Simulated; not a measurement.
**Structures of Ta$_{3}$Cd: which is lowest?**

Plane-wave DFT with scalar-relativistic PAW potentials, cutoff 420 eV, Γ-centred meshes chosen by cell and gap, Gaussian smearing with energies taken to zero width. Every cell was relaxed (cell and atoms) in a run of its own, within the symmetry of its start. Functional: PBE.

Relaxed structures (starts from databases or built by putting these elements on another compound's sites):
A. Pm-3n, 8 atoms in the computed cell, a = 5.300 Å; sites (symmetry × multiplicity) Ta -4m.2 × 6, Cd m-3. × 2; start: built
B. I4/mmm, 4 atoms in the computed cell, a = 4.205 Å, c = 8.460 Å; sites (symmetry × multiplicity) Ta -4m2 × 4 + 4/mmm × 2, Cd 4/mmm × 2; start: built

Rank them by energy. Could pressure change the order?

```csv
structure,group,E − E(lowest) (meV/atom),V (Å³/atom),gap on mesh (eV)
A,Pm-3n,0.0,18.61,0.00
B,I4/mmm,13.0,18.70,0.00
```

A is lowest, 13 meV/atom under B. The lowest is also the densest of these, so pressure wouldn't bring one of the others in at first order. Other structures may lie lower than all of these, and vibrations aren't counted.

Spin-orbit coupling is left out, which matters for the bands of heavy elements.

Timing: of two timed runs behind this (PBE cell relaxation; inputs of 4 to 8 atoms), the shorter took 2.5 min of wall time and the longer 5.9 min, on one thread of Arm Neoverse V1 (where recorded). Some hosts were shared with other jobs. The program was a development build.
